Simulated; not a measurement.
Relaxed sheet of ZnO (a trial structure of the antiPbO type):

```xyz
4
Lattice="3.8861 0.0000 0.0000 0.0000 3.8861 0.0000 0.0000 0.0000 30.0000" Properties=species:S:1:pos:R:3 pbc="T T F"
Zn    0.0000    0.0000   15.0000
Zn    1.9431    1.9431   15.0000
O     0.0000    1.9431   15.5381
O     1.9431    0.0000   14.4619
```

Theory: DFT PBE+D3(BJ), scalar-relativistic, plane waves, PAW. Plane waves to 420 eV, a k mesh through Γ of 8×8×1 on the computed 4-atom cell and Gaussian smearing (0.02 eV); no spin polarisation. No periodic images along c.

Atoms relax at each strain; stress is positive in compression. Unstrained: gap 1.96 eV, thickness 1.076 Å.

Under biaxial strain:

```tsv
strain (%)	ΔE (meV/cell)	σxx (N/m)	σyy (N/m)	gap	thickness (Å)
-4	100.8	2.79	2.79	2.16 eV	1.445
-2	25.3	1.41	1.41	2.08 eV	1.265
+2	25.1	-1.33	-1.33	1.71 eV	0.863
+4	?	?	?	?	?
+7	319.7	-4.88	-4.88	0.60 eV	0.008
```

(1) Fill in the missing row.

Gaps are read on the k points sampled, so a band crossing between them can be missed.

Results:

(1) ΔE (meV/cell): 101.9, σxx (N/m): -2.64, σyy (N/m): -2.64, gap: 1.25 eV, thickness (Å): 0.611.

Time and hardware: 6 of the runs behind this (inputs of 4 atoms) took 7.9 to 55 s of wall time each (median 38 s), on 2 threads of Intel Xeon 6975P-C (Granite Rapids) or Intel Xeon Platinum 8375C (Ice Lake). The hosts were shared with other jobs. The program was a development build.
